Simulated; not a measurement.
**Cu27H5C4N slab: levels of theory**

The task, for Cu27H5C4N slab: compare levels of theory; the runs are relaxing the atoms and single point.

Program: an electronic-structure code. Level of theory: DFT PBE+D3(BJ), scalar-relativistic, plane waves, PAW, and further levels as typed in the inputs. These are calculated values, not measurements.

### Step 1. The starting structure

Symmetry: P1, No. 1, triclinic system. Conventional cell: a = 7.669 Å, b = 7.669 Å, c = 22.174 Å, α = 90.00°, β = 90.00°, γ = 120.00°. Cu (site symmetry 1) is surrounded by 9 Cu at 2.56 Å. Only part of the 37 independent sites is listed.

Structure file:

```
CELL_PARAMETERS angstrom
7.66857 0.00000 0.00000
3.83429 6.64118 0.00000
0.00000 0.00000 22.17424
ATOMIC_POSITIONS crystal
Cu 0.11111 0.11111 0.40588
Cu 0.44444 0.11111 0.40588
Cu 0.77778 0.11111 0.40588
Cu 0.11111 0.44444 0.40588
Cu 0.44444 0.44444 0.40588
Cu 0.77778 0.44444 0.40588
Cu 0.11111 0.77778 0.40588
Cu 0.44444 0.77778 0.40588
Cu 0.77778 0.77778 0.40588
Cu 0.88889 0.22222 0.50000
Cu 0.22222 0.22222 0.50000
Cu 0.55556 0.22222 0.50000
Cu 0.88889 0.55556 0.50000
Cu 0.22222 0.55556 0.50000
Cu 0.55556 0.55556 0.50000
Cu 0.88889 0.88889 0.50000
Cu 0.22222 0.88889 0.50000
Cu 0.55556 0.88889 0.50000
Cu 0.00000 0.00000 0.59412
Cu 0.33333 0.00000 0.59412
Cu 0.66667 0.00000 0.59412
Cu 0.00000 0.33333 0.59412
Cu 0.33333 0.33333 0.59412
Cu 0.66667 0.33333 0.59412
Cu 0.00000 0.66667 0.59412
Cu 0.33333 0.66667 0.59412
Cu 0.66667 0.66667 0.59412
N 0.56636 0.50075 0.71138
C 0.35335 0.62664 0.71138
C 0.26623 0.50075 0.71138
C 0.42540 0.29704 0.71138
C 0.61089 0.29704 0.71138
H 0.67517 0.55100 0.71363
H 0.27204 0.78926 0.71363
H 0.10716 0.55100 0.71363
H 0.40840 0.16548 0.71363
H 0.75945 0.16548 0.71363
```

### Step 2. Relaxing the atoms: Cu27H5C4N slab, no spin

File input.yaml:

```yaml
crystal:
  lattice:
    - [7.668573042, 0.0, 0.0]
    - [3.834286521, 6.6411790651, 0.0]
    - [0.0, 0.0, 22.1742424462]
  atoms:
    - { symbol: Cu, position: [0.1111111111, 0.1111111111, 0.4058763235] }
    - { symbol: Cu, position: [0.4444444444, 0.1111111111, 0.4058763235] }
    - { symbol: Cu, position: [0.7777777778, 0.1111111111, 0.4058763235] }
    - { symbol: Cu, position: [0.1111111111, 0.4444444444, 0.4058763235] }
    - { symbol: Cu, position: [0.4444444444, 0.4444444444, 0.4058763235] }
    - { symbol: Cu, position: [0.7777777778, 0.4444444444, 0.4058763235] }
    - { symbol: Cu, position: [0.1111111111, 0.7777777778, 0.4058763235] }
    - { symbol: Cu, position: [0.4444444444, 0.7777777778, 0.4058763235] }
    - { symbol: Cu, position: [0.7777777778, 0.7777777778, 0.4058763235] }
    - { symbol: Cu, position: [-0.1111111111, 0.2222222222, 0.5] }
    - { symbol: Cu, position: [0.2222222222, 0.2222222222, 0.5] }
    - { symbol: Cu, position: [0.5555555556, 0.2222222222, 0.5] }
    - { symbol: Cu, position: [-0.1111111111, 0.5555555556, 0.5] }
    - { symbol: Cu, position: [0.2222222222, 0.5555555556, 0.5] }
    - { symbol: Cu, position: [0.5555555556, 0.5555555556, 0.5] }
    - { symbol: Cu, position: [-0.1111111111, 0.8888888889, 0.5] }
    - { symbol: Cu, position: [0.2222222222, 0.8888888889, 0.5] }
    - { symbol: Cu, position: [0.5555555556, 0.8888888889, 0.5] }
    - { symbol: Cu, position: [0.0, 0.0, 0.5941236765] }
    - { symbol: Cu, position: [0.3333333333, 0.0, 0.5941236765] }
    - { symbol: Cu, position: [0.6666666667, 0.0, 0.5941236765] }
    - { symbol: Cu, position: [0.0, 0.3333333333, 0.5941236765] }
    - { symbol: Cu, position: [0.3333333333, 0.3333333333, 0.5941236765] }
    - { symbol: Cu, position: [0.6666666667, 0.3333333333, 0.5941236765] }
    - { symbol: Cu, position: [0.0, 0.6666666667, 0.5941236765] }
    - { symbol: Cu, position: [0.3333333333, 0.6666666667, 0.5941236765] }
    - { symbol: Cu, position: [0.6666666667, 0.6666666667, 0.5941236765] }
    - { symbol: "N", position: [0.5663577411, 0.5007462787, 0.7113768366] }
    - { symbol: C, position: [0.3533461629, 0.6266410075, 0.7113768366] }
    - { symbol: C, position: [0.2662293135, 0.5007462787, 0.7113768366] }
    - { symbol: C, position: [0.4253997177, 0.2970443287, 0.7113768366] }
    - { symbol: C, position: [0.610889287, 0.2970443287, 0.7113768366] }
    - { symbol: H, position: [0.675172915, 0.5509991556, 0.7136317051] }
    - { symbol: H, position: [0.2720353001, 0.7892627331, 0.7136317051] }
    - { symbol: H, position: [0.1071612627, 0.5509991556, 0.7136317051] }
    - { symbol: H, position: [0.4084011186, 0.1654805889, 0.7136317051] }
    - { symbol: H, position: [0.7594516258, 0.1654805889, 0.7136317051] }
scf:
  occupations: { method: gaussian, width: 0.1 }
output:
  forces: true
  write_density: true
  write_potential: true
  elf: true
  volumetric_format: npy
hamiltonian:
  xc: pbe
  dispersion: d3bj
kpoints:
  mp_grid: { grid: [4, 4, 1] }
efield:
  axis: 3
  dipole_correction: true
relax:
  f_tol: 0.01
  max_steps: 70
  constraints: [{ sites: [0, 1, 2, 3, 4, 5, 6, 7, 8] }]
  escape_saddle: false
```

The run is started by

```sh
$ dft run input.yaml --threads 8 --pin off --max-ram 15360MiB --backend cpu --events-out ev --progress --plain --runs-dir out
```

What it wrote:

```text
Warning: RAYON_NUM_THREADS=8 ignored (pool sized by the plan → 8); use --threads N
Engine: dft, aarch64-unknown-linux-gnu
Pseudopotentials: kind: paw
Pseudopotential: Cu, paw, valence charge 19, recommended cutoff 420 eV (normal), Cu.paw
Pseudopotential: N, paw, valence charge 5, recommended cutoff 420 eV (normal), N.paw
Pseudopotential: C, paw, valence charge 4, recommended cutoff 420 eV (normal), C.paw
Pseudopotential: H, paw, valence charge 1, recommended cutoff 420 eV (normal), H.paw
Functional definition: PBE
  parameter kappa = 0.804
  parameter beta = 0.06672455060314922
  exchange = pbe_x(kappa = kappa, mu = beta*pi^2/3)
  correlation = pbe_c(beta = beta)
Crystal: 37 atoms, lattice volume = 1129.298 Å³
Basis set: ecut = 420 eV, 22005 PW (Γ), exchange–correlation on 108×108×300 points (8 copies of the dense FFT grid, shifted against one another)
Bands: 324, of which v1, the nominal top of the filled ones, is band 270 counted from 1 (269 counted from 0)
Symmetry: 1 space group operations
Space group: P1 (ITA 1), of the structure as read, at distance tolerance 1.0e-4 Å
k-points: 10 of 16 (time reversal used)
Non-local potential: Cu, projectors of the file, l = 0: 3, l = 1: 2, l = 2: 3, l = 3: 1
Non-local potential: N, projectors of the file, l = 0: 2, l = 1: 2, l = 2: 1
Non-local potential: C, projectors of the file, l = 0: 2, l = 1: 2, l = 2: 1
Non-local potential: H, projectors of the file, l = 0: 2, l = 1: 1
PAW form: soft (Blöchl's): semilocal exchange-correlation on the pseudo side does not see the compensation charge
PAW one-centre angular grid: Cu, 590 points (default); XC on 64 Gauss nodes
PAW one-centre angular grid: N, 110 points (default); XC on 64 Gauss nodes
PAW one-centre angular grid: C, 110 points (default); XC on 64 Gauss nodes
PAW one-centre angular grid: H, 110 points (default); XC on 64 Gauss nodes
Initial density: superposition of atomic densities (neutral atoms: chi_scale 0, normalization atom), corrected by the library's trained network
Initial wavefunctions: pseudopotential atomic-orbital guess
Functional: x = pbe(κ = 0.804, μ = 0.2195149727645171), c = pbe(β = 0.06672455060314922)
SCF iter   1: F=—  HF=-180349.304703 eV  |F-HF|=—  |Δ(HF+E_count)|=         —  Δρ=3.61e-3  dr2=1.05e0  ethr=1.77e-3  p=0.423 e·Å  D=6.78e-2 V/Å  ΔV_dip=-1.50 eV  dr2_dipole=2.96e-1  V_vac-E_F(+/−)=3.40/4.90 eV  ⟨swp⟩=6.6  Hψ=12727  notcnv=0  defer=265
efield: sawtooth ramp at fractional position 0.0098 (placed from the atoms, in the widest stretch of the axis that holds none; the zero of the levels goes with the place), width 0.1000; the density the first Hamiltonian is built on has a dipole p = 0.423 e·Å; the dipole correction subtracts the counter field D = 6.78e-2 V/Å, which shifts the + side's vacuum level by -1.50 eV against the − side's; the planar-averaged density in the ramp window peaks in size at 7.7e-5 e/Å³
preconditioner: auto → LDOS  [metal: Δε(μ)=0.018 eV  Ē_g=7.851 eV  σ=0.100 eV  W_gap=0.10  n_scr=250 (ndim 8)  ℏωp=19.9 eV  f_vac=0.611  D(μ)=28.22/eV (n_scr^D=188)  β→1.0]
SCF iter   2: F=—  HF=-180349.301453 eV  |F-HF|=—  |Δ(HF+E_count)|=   3.25e-3  Δρ=5.67e-3  dr2=3.88e-1  ethr=1.95e-4  p=0.423 e·Å  D=6.79e-2 V/Å  ΔV_dip=-1.50 eV  dr2_dipole=4.47e-2  V_vac-E_F(+/−)=3.33/4.83 eV  ⟨swp⟩=2.0  Hψ=5402  notcnv=0  defer=458
SCF iter   3: F=—  HF=-180349.289250 eV  |F-HF|=—  |Δ(HF+E_count)|=   1.22e-2  Δρ=3.66e-3  dr2=1.79e-1  ethr=7.20e-5  p=0.411 e·Å  D=6.59e-2 V/Å  ΔV_dip=-1.46 eV  dr2_dipole=3.14e-2  V_vac-E_F(+/−)=3.34/4.80 eV  ⟨swp⟩=2.0  Hψ=4869  notcnv=0  defer=458
SCF iter   4: F=—  HF=-180349.267281 eV  |F-HF|=—  |Δ(HF+E_count)|=   2.20e-2  Δρ=2.34e-3  dr2=8.67e-2  ethr=3.32e-5  p=0.404 e·Å  D=6.48e-2 V/Å  ΔV_dip=-1.44 eV  dr2_dipole=1.29e-2  V_vac-E_F(+/−)=3.36/4.80 eV  ⟨swp⟩=2.0  Hψ=4996  notcnv=0  defer=458
[... 68 lines left out ...]
  atom  17  Cu    -0.00009744     0.00015540    -0.00079966
  atom  18  Cu    -0.00009082    -0.00009580    -0.00019467
  atom  19  Cu     0.00034009     0.00046161     0.00025321
  atom  20  Cu     0.00061286     0.00069753     0.00019002
  atom  21  Cu     0.00089670     0.00062307    -0.00064842
  atom  22  Cu     0.00037325     0.00079414     0.00029474
  atom  23  Cu     0.00044872     0.00080828     0.00159460
  atom  24  Cu     0.00029845     0.00090952    -0.00101138
  atom  25  Cu     0.00174938     0.00040444     0.00138822
  atom  26  Cu     0.00069461     0.00034327     0.00143499
  atom  27  Cu     0.00045630     0.00058040     0.00066780
  atom  28  N     -0.00991869     0.00047769     0.00809876
  atom  29  C     -0.00479489    -0.00614412    -0.00315006
  atom  30  C      0.00529607    -0.00975625     0.00338402
  atom  31  C      0.00590526     0.00590381    -0.00854214
  atom  32  C      0.00617106     0.00912571     0.00284146
  atom  33  H     -0.00536102     0.00445512    -0.00654340
  atom  34  H     -0.00651299    -0.00523506    -0.00112148
  atom  35  H      0.00775407    -0.00274729     0.00147767
  atom  36  H      0.00987080    -0.00143309    -0.00105181
  atom  37  H     -0.00810092     0.00587750     0.00108080
  max |Σ_I F_I| component: 1.58e-4 eV/Å
--- Band table (eV; the first three rows and the last of 10) ---
[... 4 lines left out ...]
--- Relaxed structure (36 steps of the walk, 33 accepted, 0 SCFs on fresh bases) ---
  F+E_penalty+E_count = -180349.76330074 eV   max|allowed force component| = 9.919e-3 eV/Å
  atoms:
    - { symbol: Cu, position: [0.11111111110000002, 0.1111111111, 0.4058763235] }
    - { symbol: Cu, position: [0.44444444439999997, 0.1111111111, 0.4058763235] }
    - { symbol: Cu, position: [0.7777777777999999, 0.1111111111, 0.4058763235] }
    - { symbol: Cu, position: [0.11111111110000002, 0.4444444444, 0.4058763235] }
    - { symbol: Cu, position: [0.4444444444000001, 0.4444444444, 0.4058763235] }
    - { symbol: Cu, position: [0.7777777778, 0.4444444444, 0.4058763235] }
    - { symbol: Cu, position: [0.11111111109999994, 0.7777777778000001, 0.4058763235] }
    - { symbol: Cu, position: [0.44444444439999986, 0.7777777778000001, 0.4058763235] }
    - { symbol: Cu, position: [0.7777777778, 0.7777777778000001, 0.4058763235] }
    - { symbol: Cu, position: [-0.11023211621539855, 0.22168050128282, 0.49677816645230943] }
    - { symbol: Cu, position: [0.2224660909187012, 0.22275939235065617, 0.49790441851142847] }
    - { symbol: Cu, position: [0.5544695434293804, 0.22213648132349098, 0.4978398400386835] }
    - { symbol: Cu, position: [-0.11101912916817136, 0.5550425562307174, 0.4975367734195865] }
    - { symbol: Cu, position: [0.22298874762074367, 0.554915760953007, 0.49861995076258414] }
    - { symbol: Cu, position: [0.5544380963316478, 0.5564294383527854, 0.49786355529543924] }
    - { symbol: Cu, position: [-0.11093842395798009, 0.889051031951646, 0.4975751484598321] }
    - { symbol: Cu, position: [0.2224124504481531, 0.8877526356903719, 0.4978278586279861] }
    - { symbol: Cu, position: [0.555217579821966, 0.8889015938076594, 0.4976695816956169] }
    - { symbol: Cu, position: [-0.0008671499287735859, 0.0010029973127418765, 0.5893070595358016] }
    - { symbol: Cu, position: [0.33322232458037054, -0.0005333031858575229, 0.5893325661392015] }
    - { symbol: Cu, position: [0.667317309030584, -0.0014055435475865239, 0.5894999519593135] }
    - { symbol: Cu, position: [-0.0010842718515041982, 0.33298021925283167, 0.5893759112665954] }
    - { symbol: Cu, position: [0.33306084022490917, 0.3308581562925611, 0.5909336628381243] }
    - { symbol: Cu, position: [0.6705010518571729, 0.3311751918904693, 0.5872030663375386] }
    - { symbol: Cu, position: [-0.0026247823382329893, 0.6676011699576643, 0.5890878184592291] }
    - { symbol: Cu, position: [0.33262338304688566, 0.6686328340639975, 0.5908044388807051] }
    - { symbol: Cu, position: [0.6672896141702908, 0.6668509829235487, 0.5895289287589769] }
    - { symbol: N, position: [0.5872300221438984, 0.39709258279638837, 0.7167252175452766] }
    - { symbol: C, position: [0.4391032885156021, 0.5965528271382854, 0.7138078959163302] }
    - { symbol: C, position: [0.2545717126164997, 0.6032205706018721, 0.7122891636131448] }
    - { symbol: C, position: [0.2949631722058147, 0.3998101875920941, 0.712594344447181] }
    - { symbol: C, position: [0.5030037944851892, 0.27567137987104323, 0.7145481079933015] }
    - { symbol: H, position: [0.7362068188503994, 0.34709965811554144, 0.7103333078689746] }
    - { symbol: H, position: [0.4755119292767865, 0.7160548940762886, 0.7147664909432069] }
    - { symbol: H, position: [0.10774667770643548, 0.738586017327298, 0.7122352795375123] }
    - { symbol: H, position: [0.185097461487913, 0.35015298488507496, 0.7132666113964793] }
    - { symbol: H, position: [0.5958584662958492, 0.11301493202192951, 0.7151702355641577] }
```

Run time: 79 min. Hardware: 8 threads of Arm Neoverse N1, shared host; peak memory 11 GiB.

Relaxation path:

| step | energy from step 1 (eV/cell) | largest force component (eV/Å) |
| --- | --- | --- |
| 1 | 0.0000 | 2.1792 |
| 2 | -0.3606 | 1.0068 |
| 3 | -0.4444 | 0.4456 |
| 4 | -0.4711 | 0.1223 |
| 5 | -0.4712 | 0.0984 |
| 6 | -0.4731 | 0.0817 |
| 7 | -0.4753 | 0.0317 |
| 8 | -0.4766 | 0.0409 |
| 9 | -0.4771 | 0.1798 |
| 10 | -0.4804 | 0.0972 |
| 11 | -0.4824 | 0.0223 |
| 12 | -0.4852 | 0.0749 |
| 13 | -0.4853 | 0.1960 |
| 14 | -0.4895 | 0.0915 |
| 15 | -0.4913 | 0.0161 |
| 16 | -0.4931 | 0.0433 |
| 17 | -0.4922 | 0.1608 |
| 18 | -0.4949 | 0.0313 |
| 19 | -0.4961 | 0.0533 |
| 20 | -0.4968 | 0.0789 |
| 21 | -0.4974 | 0.0669 |
| 22 | -0.4984 | 0.0386 |
| 23 | -0.4992 | 0.0435 |
| 24 | -0.4989 | 0.1158 |
| 25 | -0.4998 | 0.0280 |
| 26 | -0.4999 | 0.0758 |
| 27 | -0.5004 | 0.0399 |
| 28 | -0.5006 | 0.0077 |
| 29 | -0.5006 | 0.0078 |
| 30 | -0.5008 | 0.0059 |
| 31 | -0.4980 | 0.1411 |
| 32 | -0.5011 | 0.0325 |
| 33 | -0.5012 | 0.0251 |
| 34 | -0.5014 | 0.0093 |
| 35 | -0.5014 | 0.0093 |
| 36 | -0.5016 | 0.0099 |

Step 1 is the start. Steps 17, 24, 31 were tried and not accepted.

The cell repeats along c, and a dipole correction in the vacuum removes the field between the copies.

Atoms 1, 2, 3, 4, 5, 6, 7, 8, 9, counted from 1, stay fixed.

Density in a lattice plane of the grid's cell (edges 7.67 and 7.67 Å, at 0.710 of the third edge), which holds N and C and H.

Ten even steps from '0' (-0.01 e/Å³) to '9' (3.59 e/Å³):
```
000000000000000000000000
000000000000000000000000
000000000000000000000000
001000000000000000000000
013421000122100000000000
001443211235310000000000
000245443445310000000000
000024555555310000000000
000013554344420000000000
000012443113552100000000
000013453111487310000000
000134555322489852100000
000035445554468865300000
000002222345554322210000
000000000123443100000000
000000000001353100000000
000000000000134200000000
000000000000013310000000
000000000000000100000000
000000000000000000000000
```
Columns run along the first of these edges and rows up along the second, over one cell in 24 and 20 even steps from the bottom left corner. Atoms in the plane (fractional): N at (0.59, 0.40), C at (0.44, 0.60), C at (0.25, 0.60), C at (0.29, 0.40), C at (0.50, 0.28), H at (0.74, 0.35), H at (0.48, 0.72), H at (0.11, 0.74), H at (0.19, 0.35), H at (0.60, 0.11).

ELF in the same plane.

Values, 12 rows by 12 columns:
```
0.09 0.06 0.01 0.00 0.02 0.02 0.00 0.01 0.03 0.02 0.00 0.01
0.85 0.94 0.32 0.02 0.30 0.80 0.34 0.01 0.01 0.01 0.01 0.04
0.86 1.00 0.94 0.26 0.35 0.98 0.99 0.39 0.01 0.01 0.01 0.02
0.09 0.86 0.95 0.54 0.79 0.73 0.99 0.88 0.03 0.01 0.01 0.00
0.00 0.09 0.56 0.16 0.85 0.29 0.46 0.37 0.02 0.00 0.01 0.00
0.04 0.29 0.50 0.90 0.64 0.31 0.85 0.61 0.14 0.02 0.01 0.01
0.04 0.93 0.96 0.37 0.39 0.27 0.59 0.23 0.87 0.83 0.07 0.01
0.01 0.67 1.00 0.97 0.53 0.90 0.55 0.81 0.83 0.99 0.71 0.01
0.01 0.03 0.71 0.89 0.36 0.63 0.22 0.54 0.30 0.62 0.64 0.03
0.01 0.01 0.01 0.09 0.04 0.11 0.83 0.98 0.56 0.02 0.03 0.01
0.01 0.02 0.01 0.00 0.00 0.01 0.59 1.00 0.99 0.23 0.00 0.01
0.01 0.00 0.01 0.00 0.00 0.00 0.02 0.53 0.85 0.23 0.01 0.00
```
Columns run along the first of these edges and rows up along the second, over one cell in 12 and 12 even steps from the bottom left corner. Atoms in the plane (fractional): N at (0.59, 0.40), C at (0.44, 0.60), C at (0.25, 0.60), C at (0.29, 0.40), C at (0.50, 0.28), H at (0.74, 0.35), H at (0.48, 0.72), H at (0.11, 0.74), H at (0.19, 0.35), H at (0.60, 0.11).

Both are smooth fields of the valence electrons: close to the nuclei they are not physical.

The highest ELF values outside the cores: 1.00 at H; 0.93 on the C–C line, 0.6 Å from C; 0.90 on the N–C line, 0.6 Å from N.

### Step 3. Single point: PBE

It takes the final geometry of step 2.

File input.yaml:

```yaml
crystal:
  lattice:
    - [7.668573042, 0.0, 0.0]
    - [3.834286521, 6.6411790651, 0.0]
    - [0.0, 0.0, 22.1742424462]
  atoms:
    - { symbol: Cu, position: [0.1111111111, 0.1111111111, 0.4058763235] }
    - { symbol: Cu, position: [0.4444444444, 0.1111111111, 0.4058763235] }
    - { symbol: Cu, position: [0.7777777778, 0.1111111111, 0.4058763235] }
    - { symbol: Cu, position: [0.1111111111, 0.4444444444, 0.4058763235] }
    - { symbol: Cu, position: [0.4444444444, 0.4444444444, 0.4058763235] }
    - { symbol: Cu, position: [0.7777777778, 0.4444444444, 0.4058763235] }
    - { symbol: Cu, position: [0.1111111111, 0.7777777778, 0.4058763235] }
    - { symbol: Cu, position: [0.4444444444, 0.7777777778, 0.4058763235] }
    - { symbol: Cu, position: [0.7777777778, 0.7777777778, 0.4058763235] }
    - { symbol: Cu, position: [-0.1102321162, 0.2216805013, 0.4967781665] }
    - { symbol: Cu, position: [0.2224660909, 0.2227593924, 0.4979044185] }
    - { symbol: Cu, position: [0.5544695434, 0.2221364813, 0.49783984] }
    - { symbol: Cu, position: [-0.1110191292, 0.5550425562, 0.4975367734] }
    - { symbol: Cu, position: [0.2229887476, 0.554915761, 0.4986199508] }
    - { symbol: Cu, position: [0.5544380963, 0.5564294384, 0.4978635553] }
    - { symbol: Cu, position: [-0.110938424, 0.889051032, 0.4975751485] }
    - { symbol: Cu, position: [0.2224124504, 0.8877526357, 0.4978278586] }
    - { symbol: Cu, position: [0.5552175798, 0.8889015938, 0.4976695817] }
    - { symbol: Cu, position: [-0.0008671499, 0.0010029973, 0.5893070595] }
    - { symbol: Cu, position: [0.3332223246, -0.0005333032, 0.5893325661] }
    - { symbol: Cu, position: [0.667317309, -0.0014055435, 0.589499952] }
    - { symbol: Cu, position: [-0.0010842719, 0.3329802193, 0.5893759113] }
    - { symbol: Cu, position: [0.3330608402, 0.3308581563, 0.5909336628] }
    - { symbol: Cu, position: [0.6705010519, 0.3311751919, 0.5872030663] }
    - { symbol: Cu, position: [-0.0026247823, 0.66760117, 0.5890878185] }
    - { symbol: Cu, position: [0.332623383, 0.6686328341, 0.5908044389] }
    - { symbol: Cu, position: [0.6672896142, 0.6668509829, 0.5895289288] }
    - { symbol: "N", position: [0.5872300221, 0.3970925828, 0.7167252175] }
    - { symbol: C, position: [0.4391032885, 0.5965528271, 0.7138078959] }
    - { symbol: C, position: [0.2545717126, 0.6032205706, 0.7122891636] }
    - { symbol: C, position: [0.2949631722, 0.3998101876, 0.7125943444] }
    - { symbol: C, position: [0.5030037945, 0.2756713799, 0.714548108] }
    - { symbol: H, position: [0.7362068189, 0.3470996581, 0.7103333079] }
    - { symbol: H, position: [0.4755119293, 0.7160548941, 0.7147664909] }
    - { symbol: H, position: [0.1077466777, 0.7385860173, 0.7122352795] }
    - { symbol: H, position: [0.1850974615, 0.3501529849, 0.7132666114] }
    - { symbol: H, position: [0.5958584663, 0.113014932, 0.7151702356] }
scf:
  occupations: { method: gaussian, width: 0.1 }
output:
  forces: true
hamiltonian:
  xc: pbe
kpoints:
  mp_grid: { grid: [4, 4, 1] }
efield:
  axis: 3
  dipole_correction: true
```

The run is started by

```sh
$ dft run input.yaml --threads 8 --pin off --max-ram 15360MiB --backend cpu --events-out ev --progress --plain --runs-dir out
```

What it wrote, shortened:

```text
[...]
SCF converged after 15 iterations
Free energy (F): -180338.239124 eV
[...]
E sigma→0 (E₀):  -180338.166572 eV
Entropy (-TS):   -0.145103 eV (-3.922 meV/atom)
Fermi energy:    2.332262 eV
Dipole field:    D = 0.049795 V/Å  (p = 0.310764 e·Å, saw-weighted, corrected)
Work function:   Φ+ = 3.6586 eV   Φ− = 4.7627 eV
Levels:          The Fermi level and band energies are counted from a zero that moves with the ramp; work functions are not
[...]
--- Forces (eV/Å), atoms counted from 1 ---
  atom   1  Cu     0.02104412    -0.00913388    -0.15709516
  atom   2  Cu    -0.00028503    -0.00086506    -0.14761256
  atom   3  Cu    -0.02128479    -0.00021211    -0.16334108
  atom   4  Cu     0.01029635     0.00215406    -0.12144401
  atom   5  Cu    -0.00206702     0.00379458    -0.13342305
  atom   6  Cu    -0.01110004     0.01874207    -0.16403343
  atom   7  Cu     0.00219790    -0.01562048    -0.11943271
  atom   8  Cu     0.00201889    -0.00452201    -0.14870539
[...]
```

It took 2.7 min on 8 threads of Arm Neoverse N1, shared host; peak memory 10 GiB.

[end of part 1 of 2]
